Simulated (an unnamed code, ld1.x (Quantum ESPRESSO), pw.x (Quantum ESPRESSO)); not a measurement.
## From atom to crystal: RRKJ potential for Ta (Z = 73)

ld1.x (Quantum ESPRESSO) 7.5 input, shortened:

```
&input
   title='Ta', zed=73., rel=1, dft='PW', iswitch=3,
   config='[Xe] 4f14 5d3 6s2 6p0'
 /
 &inputp
   pseudotype=2, tm=.false., lloc=0,
   nlcc=.false.
 /
3
6P  2  1   0.00   0.00  2.85  2.85  0.0
5D  3  2   3.00   0.00  2.44  2.44  0.0
6S  1  0   2.00   0.00  2.65  2.65  0.0
 &test
   configts(1)='5d3 6s2 6p0'
 /
```

Atomic tests: cutoffs needed: 21 Ry and 30 Ry (the cutoffs (Ry, on a coarse ladder) from which the occupation-weighted sum of valence levels, in a spherical-Bessel basis at the reference potential, stays within 10 and 1 mRy of its value at 400 Ry); ghost test: no extra level below or beside the all-electron valence levels (p, d, s, f tested) (spherical-Bessel basis up to 400 Ry, 20 bohr box); largest excitation error: +120 meV (all-electron minus pseudo) for 5d2 6s0 6p0, out of 7 test configurations.

Crystal test: bcc Ta in pw.x 7.5, no spin, 14³ k-points, Fermi–Dirac smearing 0.01 Ry, cutoffs 40/160 Ry. The reference is all-electron LAPW (unnamed code) with the same functional, mesh and smearing; V0 and B0 come from Birch–Murnaghan fits to the pressures at five volumes. Errors are pseudo minus all-electron; Δ is the rms difference of the E(V) curves that follow from these fits, minima aligned, over ±6 % about the mean V0. Mesh and smearing are coarse, so the numbers serve the comparison and aren't converged zero-temperature values; the lattice is a test structure that the element need not adopt.

All-electron: a0 = 3.255 Å (V0 = 17.24 Å³/atom), B0 = 217.7 GPa.

Q: How far does the potential miss the all-electron equation of state?

A: mean pressure error (GPa): -1.78; a0 (Å): 3.246; a0 error (%): -0.27; B0 error (%): -2.0; Δ (meV/atom): 6.6. The largest radius (2.85 bohr) exceeds half the bond length (2.66 bohr), so the spheres overlap, which is one possible source of error among others.

```json
{"V (Å³/atom)": "16.272", "P all-electron (GPa)": "13.97", "P pseudo (GPa)": "11.60"}
{"V (Å³/atom)": "16.700", "P all-electron (GPa)": "7.30", "P pseudo (GPa)": "5.27"}
{"V (Å³/atom)": "17.128", "P all-electron (GPa)": "1.38", "P pseudo (GPa)": "-0.36"}
{"V (Å³/atom)": "17.556", "P all-electron (GPa)": "-3.88", "P pseudo (GPa)": "-5.36"}
{"V (Å³/atom)": "17.984", "P all-electron (GPa)": "-8.54", "P pseudo (GPa)": "-9.80"}
```

Q: At the middle volume, how do free energy and pressure move when the wave cutoff is lowered (ecutrho kept at four times it)?

A:

| cutoff (Ry) | shift of F (meV/atom) | shift of P (GPa) |
| --- | --- | --- |
| 18 | +534.7 | -23.26 |
| 24 | +32.5 | -2.72 |
| 32 | +0.8 | +0.00 |

Input at the middle volume:

```
&control
  calculation='scf', prefix='x', pseudo_dir='./', outdir='./tmp', tstress=.true., disk_io='low'
/
&system
  ibrav=0, nat=1, ntyp=1, ecutwfc=40, ecutrho=160, nbnd=9,
  occupations='smearing', smearing='fd', degauss=0.01
/
&electrons
  conv_thr=1e-09, mixing_beta=0.4, electron_maxstep=70
/
ATOMIC_SPECIES
Ta 1.0 Ta.UPF
CELL_PARAMETERS angstrom
  -1.62386113 1.62386113 1.62386113
  1.62386113 -1.62386113 1.62386113
  1.62386113 1.62386113 -1.62386113
ATOMIC_POSITIONS crystal
Ta 0.0000 0.0000 0.0000
K_POINTS automatic
14 14 14 0 0 0
```

```bash
pw.x < Ta.scf.in > Ta.scf.out
```

Lines of the output:

```
Message from routine setup:
     using ibrav=0 with symmetry is DISCOURAGED, use correct ibrav instead
     lattice parameter (alat)  =       5.3151  a.u.
     unit-cell volume          =     115.5855 (a.u.)^3
     number of electrons       =         5.00
     number of Kohn-Sham states=            9
     kinetic-energy cutoff     =      40.0000  Ry
     charge density cutoff     =     160.0000  Ry
     scf convergence threshold =      1.0E-09
     Exchange-correlation= PW
     number of k points=   104  Fermi-Dirac smearing, width (Ry)=  0.0100
     iteration #  1     ecut=    40.00 Ry     beta= 0.40
     total energy              =     -10.24803582 Ry
     estimated scf accuracy    <       0.01318459 Ry
     iteration #  2     ecut=    40.00 Ry     beta= 0.40
     total energy              =     -10.24734217 Ry
     estimated scf accuracy    <       0.00328386 Ry
     iteration #  3     ecut=    40.00 Ry     beta= 0.40
     total energy              =     -10.24771849 Ry
     estimated scf accuracy    <       0.00005654 Ry
     iteration #  4     ecut=    40.00 Ry     beta= 0.40
     total energy              =     -10.24772290 Ry
     estimated scf accuracy    <       0.00000582 Ry
     iteration #  5     ecut=    40.00 Ry     beta= 0.40
     total energy              =     -10.24772345 Ry
     estimated scf accuracy    <       0.00000005 Ry
     iteration #  6     ecut=    40.00 Ry     beta= 0.40
     total energy              =     -10.24772348 Ry
     estimated scf accuracy    <          6.4E-09 Ry
     iteration #  7     ecut=    40.00 Ry     beta= 0.40
     the Fermi energy is    12.2464 ev
!    total energy              =     -10.24772348 Ry
     estimated scf accuracy    <          5.1E-10 Ry
     smearing contrib. (-TS)   =      -0.00523379 Ry
     The total energy is F=E-TS. E is the sum of the following terms:
     one-electron contribution =       7.64018083 Ry
     hartree contribution      =       0.04118048 Ry
     xc contribution           =      -3.09961989 Ry
     ewald contribution        =     -14.82423111 Ry
     convergence has been achieved in   7 iterations
          total   stress  (Ry/bohr**3)                   (kbar)     P=       -3.64
```

The run at the middle volume (104 k-points, 7 iterations) took about 6 s on one core of a shared host (Neoverse-V1, 64 threads, 503 GiB, load 17).
